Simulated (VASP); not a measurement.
A run of VASP 6.6.1 is set up as follows.

Contents of INCAR:

```
SYSTEM = Sm
ALGO = Fast ; EDIFF = 1E-8
ENCUT = 520 ; GGA = PE
ISIF = 2 ; ISMEAR = -1
ISPIN = 2 ; LASPH = .TRUE.
LCHARG = .FALSE. ; LEFG = .TRUE.
LMAXMIX = 6 ; LORBIT = 11
LREAL = .FALSE. ; LWAVE = .FALSE.
MAGMOM = 5 ; NBANDS = 18
NELM = 150 ; PREC = Accurate
SIGMA = 0.08
```

Contents of KPOINTS:

```
k-points
0
G
  6 6 6
  0 0 0
```

Contents of POSCAR:

```
Sm
1.0
    3.3695259524      0.0000000000      0.0000000000
    0.0000000000      3.3695259524      0.0000000000
    0.0000000000      0.0000000000      3.3695259524
Sm
1
Direct
    0.0000000000      0.0000000000      0.0000000000
```

Potentials or basis: VASP PAW PBE potentials, release 64 (Sm).

The run is started by

```console
$ cat potpaw_PBE.64/Sm/POTCAR > POTCAR
$ mpirun -np 1 vasp_std > vasp.out
```

(1) What does it give for the band gap on the k mesh?

(2) What does it give for the site moments?

(3) What does it give for the net moment?

Answers

(1) none (metal or under the smearing width).

(2) Sm +5.70 μB.

(3) 6.35 μB per cell.

Caveat: the magnetic or orbital state may not be the lowest; spin-orbit coupling is left out, which moves the levels of the heavy elements.

Run time: the VASP run behind this took 77 s of wall time on one MPI rank of Intel Xeon 6975P-C (Granite Rapids). The host was shared with other jobs.
